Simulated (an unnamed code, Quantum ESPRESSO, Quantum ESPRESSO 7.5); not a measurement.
**2H-HfBr2, 1 layer: response to a perpendicular field**

Wanted: polarisability and gap of 2H-HfBr2, 1 layer against a perpendicular field.

Calculated with Quantum ESPRESSO 7.5; plane-wave DFT, vdW-DF-cx, GBRV ultrasoft pseudopotentials made under PBE (geometry and cross-check by the unnamed code with PAW datasets; geometry under PBE).

### 1. The structure

The cell holds 3 atoms: 2 Br and 1 Hf. Its edges and angles: a = 3.798 Å, b = 3.798 Å, c = 20.742 Å, α = 90.0°, β = 90.0°, γ = 120.0°. It derives from HfBr2. Vacuum lies along c.

This sheet is a model structure: its symmetry is held, and its stability is not tested here.

### 2. Geometry from the unnamed code

The geometry comes first, from a plane-wave PAW code, so that the later runs on this slab share one structure.

Input file input.yaml:

```yaml
crystal:
  lattice:
    - [3.7983, 0.0, 0.0]
    - [-1.89915, 3.2894242912, 0.0]
    - [0.0, 0.0, 20.7415390523]
  atoms:
    - { symbol: Br, position: [0.3333333333, 0.6666666667, 0.4098056551] }
    - { symbol: Hf, position: [0.0, 0.0, 0.5] }
    - { symbol: Br, position: [0.3333333333, 0.6666666667, 0.5901943449] }
kpoints:
  mp_grid: { grid: [12, 12, 1] }
hamiltonian:
  xc: pbe
scf:
  occupations: { method: fermi_dirac, width: 0.05 }
  convergence: { dr2_threshold: 1.0e-08 }
efield:
  axis: 3
  dipole_correction: true
  ramp_position: 0.97
  ramp_width: 0.04
relax:
  f_tol: 0.01
  cell: { fix: [c, alpha, beta] }
output:
  write_potential: true
  write_density: true
  volumetric_format: npy
```

On the command line:

```console
$ dft run input.yaml --threads 4 --pin off --max-ram 8192MiB --backend cpu --events-out ev --progress --plain --runs-dir out
```

Numbers of over 12 decimals in the logs are rounded to 6 here.

What it wrote:

```text
Warning: relax.cell: scf.convergence.dr2_threshold = 1e-8 eV is looser than the 3e-10 eV advised for a relaxation that steers and ends on the stress (1e-10 eV for each atom of the cell: 3). What an SCF threshold leaves in a stress goes as its square root, and in the free energy as the threshold itself, and one threshold admits the most on a small cell: [figures from the program's tests cut] Set scf.convergence.dr2_threshold to 3e-10 eV or tighter. The threshold is an SCF's pass mark: one that does not reach it within its budget of iterations ends unconverged, or closes short of it on a stop that the run arms, and scf.convergence.dr2_threshold's page says what that costs each kind of run
Engine: dft, aarch64-unknown-linux-gnu
Pseudopotentials: kind: paw
Pseudopotential: Br, paw, valence charge 7, recommended cutoff 420 eV (normal), Br.paw
Pseudopotential: Hf, paw, valence charge 26, recommended cutoff 420 eV (normal), Hf.paw
Functional definition: PBE
  parameter kappa = 0.804
  parameter beta = 0.066725
  exchange = pbe_x(kappa = kappa, mu = beta*pi^2/3)
  correlation = pbe_c(beta = beta)
Crystal: 3 atoms, lattice volume = 259.149 Å³
Basis set: ecut = 420 eV, 5109 PW (Γ), exchange–correlation on 54×54×288 points (8 copies of the dense FFT grid, shifted against one another)
Bands: 24, of which v1, the nominal top of the filled ones, is band 20 counted from 1 (19 counted from 0)
Symmetry: 6 space group operations
k-points: 19 of 144 (time reversal used)
Non-local potential: Br, projectors of the file, l = 0: 2, l = 1: 2, l = 2: 2
Non-local potential: Hf, projectors of the file, l = 0: 3, l = 1: 2, l = 2: 2, l = 3: 3
PAW form: soft (Blöchl's): semilocal exchange-correlation on the pseudo side does not see the compensation charge
PAW one-centre angular grid: Br, 110 points (default); XC on 64 Gauss nodes
PAW one-centre angular grid: Hf, 590 points (default); XC on 64 Gauss nodes
Initial density: superposition of atomic densities (neutral atoms: chi_scale 0, normalization atom), corrected by the library's trained network
Initial wavefunctions: pseudopotential atomic-orbital guess
Functional: x = pbe(κ = 0.804, μ = 0.219515), c = pbe(β = 0.066725)
SCF iter   1: F=—  HF=-21290.598489 eV  |F-HF|=—  |Δ(HF+E_count)|=         —  Δρ=1.99e-3  dr2=1.73e-2  ethr=1.77e-3  p=0.000 e·Å  D=4.80e-5 V/Å  ΔV_dip=-0.00 eV  dr2_dipole=1.93e-8  V_vac-E_F(+/−)=3.22/3.22 eV  ⟨swp⟩=7.4  Hψ=2253  notcnv=0
efield: sawtooth ramp at fractional position 0.9700 (set: `efield.ramp_position`, or a place that a band, a saddle search or an elastic batch's reference lends), width 0.0400; the density the first Hamiltonian is built on has a dipole p = 0.000 e·Å; the dipole correction subtracts the counter field D = 4.80e-5 V/Å, which shifts the + side's vacuum level by -0.00 eV against the − side's; the planar-averaged density in the ramp window peaks in size at 1.1e-5 e/Å³
preconditioner: auto → Resta (q_TF=auto, 1.998 Å⁻¹)  ε∞=2.2  [insulator: Δε(μ)=0.597 eV  Ē_g=11.817 eV  σ=0.050 eV  W_gap=0.99  n_scr=30 (ndim 8)  ℏωp=13.0 eV  f_vac=0.660  D(μ)=0.00/eV (n_scr^D=0)  ε∞_Penn≈2.2  vacuum switching on, ρ_ref=1.0e-2 e/Å³]
SCF iter   2: F=—  HF=-21290.598812 eV  |F-HF|=—  |Δ(HF+E_count)|=   3.23e-4  Δρ=1.00e-3  dr2=2.41e-3  ethr=4.33e-5  p=0.000 e·Å  D=1.10e-6 V/Å  ΔV_dip=-0.00 eV  dr2_dipole=1.51e-8  V_vac-E_F(+/−)=3.36/3.36 eV  ⟨swp⟩=2.1  Hψ=961  notcnv=0
SCF iter   3: F=—  HF=-21290.599880 eV  |F-HF|=—  |Δ(HF+E_count)|=   1.07e-3  Δρ=4.64e-4  dr2=6.36e-4  ethr=6.03e-6  p=0.000 e·Å  D=3.04e-5 V/Å  ΔV_dip=-0.00 eV  dr2_dipole=1.45e-8  V_vac-E_F(+/−)=3.36/3.36 eV  ⟨swp⟩=2.1  Hψ=715  notcnv=0
SCF iter   4: F=—  HF=-21290.600260 eV  |F-HF|=—  |Δ(HF+E_count)|=   3.80e-4  Δρ=1.23e-4  dr2=2.87e-5  ethr=1.59e-6  p=-0.000 e·Å  D=-1.30e-5 V/Å  ΔV_dip=0.00 eV  dr2_dipole=6.43e-9  V_vac-E_F(+/−)=3.39/3.38 eV  ⟨swp⟩=3.0  Hψ=901  notcnv=0
SCF iter   5: F=—  HF=-21290.600308 eV  |F-HF|=—  |Δ(HF+E_count)|=   4.86e-5  Δρ=4.64e-5  dr2=4.87e-6  ethr=7.18e-8  p=0.000 e·Å  D=1.19e-5 V/Å  ΔV_dip=-0.00 eV  dr2_dipole=5.13e-9  V_vac-E_F(+/−)=3.39/3.39 eV  ⟨swp⟩=2.3  Hψ=843  notcnv=0
SCF iter   6: F=—  HF=-21290.600391 eV  |F-HF|=—  |Δ(HF+E_count)|=   8.25e-5  Δρ=1.13e-5  dr2=3.20e-7  ethr=1.22e-8  p=-0.000 e·Å  D=-6.25e-6 V/Å  ΔV_dip=0.00 eV  dr2_dipole=1.29e-9  V_vac-E_F(+/−)=3.39/3.39 eV  ⟨swp⟩=2.0  Hψ=837  notcnv=0
SCF iter   7: F=—  HF=-21290.600391 eV  |F-HF|=—  |Δ(HF+E_count)|=   5.19e-7  Δρ=2.98e-6  dr2=3.72e-8  ethr=8.00e-10  p=0.000 e·Å  D=1.27e-5 V/Å  ΔV_dip=-0.00 eV  dr2_dipole=5.36e-9  V_vac-E_F(+/−)=3.39/3.39 eV  ⟨swp⟩=2.0  Hψ=583  notcnv=0
SCF iter   8: F=—  HF=-21290.600391 eV  |F-HF|=—  |Δ(HF+E_count)|=   7.11e-8  Δρ=1.65e-6  dr2=4.26e-8  ethr=2.50e-11  p=-0.000 e·Å  D=-1.98e-5 V/Å  ΔV_dip=0.00 eV  dr2_dipole=1.26e-8  V_vac-E_F(+/−)=3.39/3.39 eV  ⟨swp⟩=10.5  Hψ=3441  notcnv=0
SCF iter   9: F=-21290.600391 eV  HF=-21290.600391 eV  |F-HF|=1.58e-9  |Δ(HF+E_count)|=   7.21e-9  Δρ=4.46e-7  dr2=2.97e-10  ethr=2.50e-11  p=-0.000 e·Å  D=-5.66e-8 V/Å  ΔV_dip=0.00 eV  dr2_dipole=6.22e-13  V_vac-E_F(+/−)=3.39/3.39 eV  ⟨swp⟩=7.9  Hψ=3290  notcnv=0
SCF 1 converged in 9 iterations: F = -21290.600391 eV  dr2 = 2.97e-10
  greatest PAW one-centre occupation: 0.998 electrons in one spin orbital (limit 2), on the Hf atom at site 1 (counted from 0), in its partial waves of l = 3
relax step   1: F+E_penalty+E_count = -21290.60039132 eV  Δ(F+E_penalty+E_count) = +0.000e0 eV  max|allowed force component| = 8.273e-1 eV/Å  Δτ_max = 0.0000 Å  P = -2.899 GPa  Ω = 259.149 Å³  fix = [c, alpha, beta]  reactions: c -1.914 GPa  (9 SCF iters, accepted)
Crystal: 3 atoms, lattice volume = 234.284 Å³
Basis set: ecut = 420 eV, 4533 PW (Γ), exchange–correlation on 54×54×288 points (8 copies of the dense FFT grid, shifted against one another)
Initial density: handed on by an earlier stage of this run
Initial wavefunctions: those handed on with the density
iter 1 solved again at ethr=8.54e-4 eV; its pass at ethr=3.10e-3 eV (dr2=3.42e-1 eV) is discarded
SCF iter   1: F=—  HF=-21291.109803 eV  |F-HF|=—  |Δ(HF+E_count)|=         —  Δρ=5.72e-3  dr2=3.39e-1  ethr=8.54e-4  p=-0.000 e·Å  D=-3.48e-8 V/Å  ΔV_dip=0.00 eV  dr2_dipole=3.43e-11  V_vac-E_F(+/−)=3.50/3.50 eV  ⟨swp⟩=1.1  Hψ=3182  notcnv=0
[...]
SCF iter   9: F=-21291.080819 eV  HF=-21291.080819 eV  |F-HF|=5.70e-9  |Δ(HF+E_count)|=   2.02e-8  Δρ=3.02e-6  dr2=6.94e-9  ethr=2.50e-11  p=0.000 e·Å  D=9.29e-7 V/Å  ΔV_dip=-0.00 eV  dr2_dipole=1.50e-11  V_vac-E_F(+/−)=3.13/3.13 eV  ⟨swp⟩=8.8  Hψ=4016  notcnv=0
SCF 3 converged in 9 iterations: F = -21291.080819 eV  dr2 = 6.94e-9
relax step   3: F+E_penalty+E_count = -21291.08081860 eV  Δ(F+E_penalty+E_count) = -4.117e-2 eV  max|allowed force component| = 1.580e-1 eV/Å  Δτ_max = 0.1399 Å  P = +0.431 GPa  Ω = 210.838 Å³  energy of the carried Pulay correction = +1.690e-3 eV  fix = [c, alpha, beta]  reactions: c -0.457 GPa  (9 SCF iters, accepted)
[...]
relax step   4: F+E_penalty+E_count = -21291.11195763 eV  Δ(F+E_penalty+E_count) = -3.114e-2 eV  max|allowed force component| = 6.920e-4 eV/Å  Δτ_max = 0.0547 Å  P = -0.032 GPa  Ω = 220.164 Å³  energy of the carried Pulay correction = +1.337e-3 eV  fix = [c, alpha, beta]  reactions: c -0.003 GPa  (9 SCF iters, accepted)
Basis set: ecut = 420 eV, 4263 PW (Γ), exchange–correlation on 48×48×288 points (8 copies of the dense FFT grid, shifted against one another)
Initial wavefunctions: pseudopotential atomic-orbital guess (no wavefunctions were taken with the density)
iter 1 solved again at ethr=2.07e-7 eV; its pass at ethr=3.10e-3 eV (dr2=8.27e-5 eV) is discarded
SCF iter   1: F=—  HF=-21291.110465 eV  |F-HF|=—  |Δ(HF+E_count)|=         —  Δρ=5.62e-5  dr2=8.57e-7  ethr=2.07e-7  p=-0.000 e·Å  D=-8.30e-6 V/Å  ΔV_dip=0.00 eV  dr2_dipole=2.10e-9  V_vac-E_F(+/−)=3.03/3.03 eV  ⟨swp⟩=4.2  Hψ=4175  notcnv=0
efield: sawtooth ramp at fractional position 0.9700 (set: `efield.ramp_position`, or a place that a band, a saddle search or an elastic batch's reference lends), width 0.0400; the density the first Hamiltonian is built on has a dipole p = -0.000 e·Å; the dipole correction subtracts the counter field D = -8.30e-6 V/Å, which shifts the + side's vacuum level by +0.00 eV against the − side's; the planar-averaged density in the ramp window peaks in size at 2.2e-8 e/Å³
preconditioner: auto → none  [insulator: Δε(μ)=0.894 eV  Ē_g=12.263 eV  σ=0.050 eV  W_gap=1.00  n_scr=12 (ndim 8)  ℏωp=14.2 eV  f_vac=0.658  D(μ)=0.00/eV (n_scr^D=0)  ε∞_Penn≈2.3]
SCF iter   2: F=—  HF=-21291.110549 eV  |F-HF|=—  |Δ(HF+E_count)|=   8.40e-5  Δρ=4.04e-5  dr2=1.65e-6  ethr=2.14e-9  p=0.000 e·Å  D=2.11e-5 V/Å  ΔV_dip=-0.00 eV  dr2_dipole=1.29e-8  V_vac-E_F(+/−)=3.03/3.03 eV  ⟨swp⟩=3.2  Hψ=1060  notcnv=0
SCF iter   3: F=—  HF=-21291.110549 eV  |F-HF|=—  |Δ(HF+E_count)|=   1.86e-7  Δρ=1.89e-5  dr2=5.11e-7  ethr=2.14e-9  p=-0.000 e·Å  D=-3.97e-5 V/Å  ΔV_dip=0.00 eV  dr2_dipole=4.66e-8  V_vac-E_F(+/−)=3.03/3.03 eV  ⟨swp⟩=2.0  Hψ=836  notcnv=0
SCF iter   4: F=—  HF=-21291.110549 eV  |F-HF|=—  |Δ(HF+E_count)|=   3.79e-7  Δρ=1.07e-5  dr2=8.93e-7  ethr=1.28e-9  p=0.000 e·Å  D=8.27e-5 V/Å  ΔV_dip=-0.00 eV  dr2_dipole=1.99e-7  V_vac-E_F(+/−)=3.02/3.03 eV  ⟨swp⟩=2.1  Hψ=608  notcnv=0
SCF iter   5: F=—  HF=-21291.110549 eV  |F-HF|=—  |Δ(HF+E_count)|=   9.26e-8  Δρ=5.41e-6  dr2=7.64e-8  ethr=1.28e-9  p=-0.000 e·Å  D=-4.71e-6 V/Å  ΔV_dip=0.00 eV  dr2_dipole=7.36e-10  V_vac-E_F(+/−)=3.03/3.03 eV  ⟨swp⟩=2.0  Hψ=562  notcnv=0
SCF iter   6: F=-21291.110549 eV  HF=-21291.110549 eV  |F-HF|=1.19e-8  |Δ(HF+E_count)|=   9.32e-9  Δρ=3.09e-6  dr2=5.12e-9  ethr=2.50e-11  p=0.000 e·Å  D=4.53e-6 V/Å  ΔV_dip=-0.00 eV  dr2_dipole=5.38e-10  V_vac-E_F(+/−)=3.03/3.03 eV  ⟨swp⟩=8.9  Hψ=3777  notcnv=0
SCF 5 converged in 6 iterations: F = -21291.110549 eV  dr2 = 5.12e-9
relax step   5: F+E_penalty+E_count = -21291.11054928 eV  Δ(F+E_penalty+E_count) = +1.408e-3 eV  max|allowed force component| = 6.494e-4 eV/Å  Δτ_max = 0.0000 Å  P = -0.032 GPa  Ω = 220.164 Å³  fix = [c, alpha, beta]  reactions: c -0.002 GPa  stress off target by 4.78e-2 GPa on what of the cell is left free  SCF on the basis re-selected at this cell (its energy is not comparable with the rows above)  (6 SCF iters)
basis re-selected at this cell: Δ(F+E_penalty+E_count) = +1.408e-3 eV, ΔP = -0.000 GPa vs the last step (what re-selecting the basis moved, of the pressure what is left beyond the Pulay correction that the steps carried, after the strain that the cell walked since its last selection, with what the two solves' SCF thresholds leave and, on support functions, any second-order correction that the steps lacked; it is no measure of the basis error at this ecutwfc). The dense FFT grid was sized anew with the basis: this SCF ran on 24×24×144 points, the steps before it on 27×27×144, so part of this shift can come from that change (see relax.cell in the input reference). [rest of the remark cut]
WARN: The output density's exchange-correlation potential varies sharply where the density is thin. Do not read a vacuum level from v_tot or v_xc, or from such a field of the output density. On a cell that repeats whose density bears no net charge and no dipole along the vacuum's axis use v_es (v_loc + v_h of the components); under efield.dipole_correction with no amplitude use v_es + v_field, which holds any externa [...]
SCF converged after 6 iterations
Free energy (F): -21291.110549 eV
Harris-Foulkes:  -21291.110549 eV  (|F-HF|=1.19e-8)
Internal energy: -21291.110538 eV  (E = F + TS)
E sigma→0 (E₀):  -21291.110544 eV
Entropy (-TS):   -0.000012 eV (-0.004 meV/atom)
Fermi energy:    1.903001 eV
Dipole field:    D = -0.000025 V/Å  (p = -0.000031 e·Å, saw-weighted, corrected)
Work function:   Φ+ = 3.0258 eV   Φ− = 3.0253 eV
Levels:          The Fermi level and band energies are counted from a zero that moves with the ramp; work functions are not
--- Per-component energies (eV) ---
  E_band       = -573.344618
  E_kinetic    = 689.485592
  E_local      = -36737.176201  (includes V_loc(G=0)·N_el)
  E_nonlocal   = -1104.407090
  E_hartree    = 17823.265474
  E_xc         = -828.209665
  E_vxc        = -472.658786  (∫ρ·V_xc dr)
  E_paw        = -11418.925456  (= ΣΔE_a)
  E_vpaw       = 1404.880406  (= ΣTr[D̂ρ^β])
  E_aug_tail   = -0.000002  (compensation charges beyond the density's cutoff)
  E_efield     = 0.000000  (sawtooth field / dipole correction)
  E_vefield    = 0.000209  (∫n·V_field dr)
  E_ewald      = 10284.856810
  E_smearing   = -0.000012  (= −TS)
  E_closure    = 0.000000  (closes the sum)
  Σ components = -21291.110549   (vs F -21291.110549, Δ=0.00e0)
--- Forces (eV/Å), atoms counted from 1 ---
  atom   1  Br     0.00000000     0.00000000     0.00065214
  atom   2  Hf    -0.00000000     0.00000000    -0.00004120
  atom   3  Br     0.00000000     0.00000000    -0.00060281
  max |Σ_I F_I| component: 8.13e-6 eV/Å
--- Stress (GPa, compression-positive) ---
       -0.047808       0.000000       0.000000
        0.000000      -0.047808       0.000000
        0.000000       0.000000      -0.001686
  P = ⅓ Tr σ = -0.0324 GPa (-0.324 kbar)
--- Band table (eV; the first three rows and the last of 19) ---
  k-point 0: bands = [... 16 lower, -2.3463, -2.0713, -2.0713, 0.6975, 2.8112, 2.8112, 2.9956, 3.5550]
  k-point 1: bands = [... 16 lower, -2.3564, -2.3220, -2.1729, 0.7286, 2.6500, 2.8833, 3.3837, 3.4376]
  k-point 2: bands = [... 16 lower, -2.8987, -2.4278, -2.3911, 0.7370, 2.4509, 3.1234, 3.3719, 3.9418]
  k-point 18: bands = [... 16 lower, -4.2786, -4.1737, -3.4821, 1.5108, 3.5813, 3.7508, 4.2134, 5.2597]
--- Relaxed structure (4 steps of the walk, 4 accepted, 1 SCFs on fresh bases) ---
  F+E_penalty+E_count = -21291.11054928 eV   max|allowed force component| = 6.494e-4 eV/Å   (the final SCF, on the basis selected at the relaxed cell)
  cell:  # Å, volume = 220.1636 Å³
    - [3.500958, 0.0, 0]
    - [-1.750479, 3.031919, 0]
    - [0, 0, 20.7415390523]
  atoms:
    - { symbol: Br, position: [0.333333, 0.666667, 0.410932] }
    - { symbol: Hf, position: [0, -2.878355989888598e-17, 0.500000] }
    - { symbol: Br, position: [0.333333, 0.666667, 0.589068] }
```

Run time: 16 s. Hardware: 4 threads of Arm Neoverse V1, shared host; peak memory 0.55 GiB; 61 s of CPU time.

Step by step:

```csv
step,energy less that of the first step (eV),largest force component (eV/Å),pressure (GPa),volume (Å³)
1,0.0000,0.8274,-2.90,259.15
2,-0.4393,0.2745,-0.44,234.28
3,-0.4804,0.1580,0.43,210.84
4,-0.5116,0.0007,-0.03,220.16
5*,-0.5102,0.0006,-0.03,220.16
```

Relaxation steps marked * repeat the geometry before them on a plane-wave basis chosen anew for their cell, so energy and pressure can jump there.

| cell as run | before | after | change |
| --- | --- | --- | --- |
| a (Å) | 3.798 | 3.501 | -7.8 % |
| b (Å) | 3.798 | 3.501 | -7.8 % |

The atoms that moved most (Å, along periodic axes as changes of fractional coordinates times the final cell, across vacuum about the mean position):

| atom | dx | dy | dz | length |
| --- | --- | --- | --- | --- |
| Br3 | 0.000 | 0.000 | -0.023 | 0.023 |
| Br1 | 0.000 | 0.000 | 0.023 | 0.023 |

The relaxed structure:

```xyz
3
Lattice="3.5010 0.0000 0.0000 -1.7505 3.0319 0.0000 0.0000 0.0000 20.7415" Properties=species:S:1:pos:R:3
Br    0.0000    2.0213    8.5234
Hf    0.0000    0.0000   10.3708
Br    0.0000    2.0213   12.2182
```

Read from the output:

* free energy: -21291.1105 eV
* Fermi energy: 1.903 eV
* gap by band count: 0.8936 eV
* symmetry operations: 6
* dipole along the normal: -3.07e-5 e·Å
* vacuum level at the upper face over a Fermi level inside the gap: 3.026 eV
* vacuum level at the lower face over a Fermi level inside the gap: 3.025 eV

(Continued in part 2 of 6.)

[Logs are printed without paths, hosts, clocks, repeated set-up lines and the standing remarks that a program may print on its own settings, such as how far it seeks lower states.]

[Hosts, paths, dates, database ids (printed as entryN), source tags and the programs' standing remarks are cut or masked in the printed files.]

[Maps of the electrostatic potential energy from the unnamed code leave out the sawtooth potential of an applied field or a dipole correction, so their vacuum need not be flat; planar profiles and work functions include it.]
